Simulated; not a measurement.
The calculation used an electronic-structure code, DFT PBE, scalar-relativistic, plane waves, PAW. Cutoff 420 eV, Γ-centred meshes of about 0.25 Å⁻¹ or finer for metals and 0.3 Å⁻¹ for insulators (2π included), Gaussian smearing. No spin polarisation.

All energies are static (0 K, no zero-point motion).

Two forms of Si₄Ge₂Ir were relaxed alike.

A.

```xyz
7
Lattice="4.0105 0.0000 0.0000 -2.0053 3.4732 0.0000 0.0000 0.0000 10.2317" Properties=species:S:1:pos:R:3 pbc="T T T"
Si    0.0000    2.3155    0.6916
Si    0.0000    2.3155    3.0777
Si    2.0053    1.1577    9.5402
Si    2.0053    1.1577    7.1540
Ge    0.0000    0.0000    3.8616
Ge    0.0000    0.0000    6.3702
Ir    0.0000    0.0000    0.0000
```

B.

```xyz
7
Lattice="4.1369 0.0000 0.0000 0.0000 4.1369 0.0000 0.0000 0.0000 8.1064" Properties=species:S:1:pos:R:3 pbc="T T T"
Si    0.0000    2.0685    6.7138
Si    2.0685    0.0000    6.7138
Si    0.0000    2.0685    1.3926
Si    2.0685    0.0000    1.3926
Ge    0.0000    0.0000    5.2833
Ge    0.0000    0.0000    2.8232
Ir    2.0685    2.0685    0.0000
```

Question: Which form is favoured at zero pressure, and by what margin per atom?

Answer: They are level within the accuracy (3 meV/atom apart, with B the lower in these runs). A has space group P-3m1 (No. 164), 20.4 Å³/atom and no gap on its mesh; B has space group P4/mmm (No. 123), 19.8 Å³/atom and no gap. Counting Ir or Si atoms around Ge (for each partner element, those within 1.25 times its shortest distance or 1.15 times the sum of covalent radii, where it is the nearest in units of that sum or under 1.3), A has Ge 3 and B has Ge 4. A holds Si–Si pairs (shortest 2.39 Å) and Ge–Ge pairs (shortest 2.51 Å); B holds Ge–Ge pairs (shortest 2.46 Å). Both come from trial cells of a structure search.

The k mesh leaves some 4 meV/atom of noise in the energy of each metallic cell. These runs have no spin–orbit coupling, which can matter for Ir. Trial moments fell under 0.15 μB along the way in P-3m1 and P4/mmm; another start might hold them. With atoms moved at random, A and B came back.

Wall time of the runs, where recorded: PBE single point (2 runs, 7 atoms), 20 to 24 s each on one thread; PBE cell relaxation (2 runs, 7 atoms), 2 to 2.5 min each on one thread; PBE phonon run, 8.6 min on 3 threads. They ran on Intel Xeon Platinum 8259CL (Skylake/Cascade Lake). Launch command of the longest: `dft run input.yaml --threads 3 --pin off --max-ram 7680MiB --backend cpu --events-out ev --progress --plain --runs-dir out`. The times give a sense of scale, and aren't a controlled comparison. The hosts were shared, and the program was a development build.
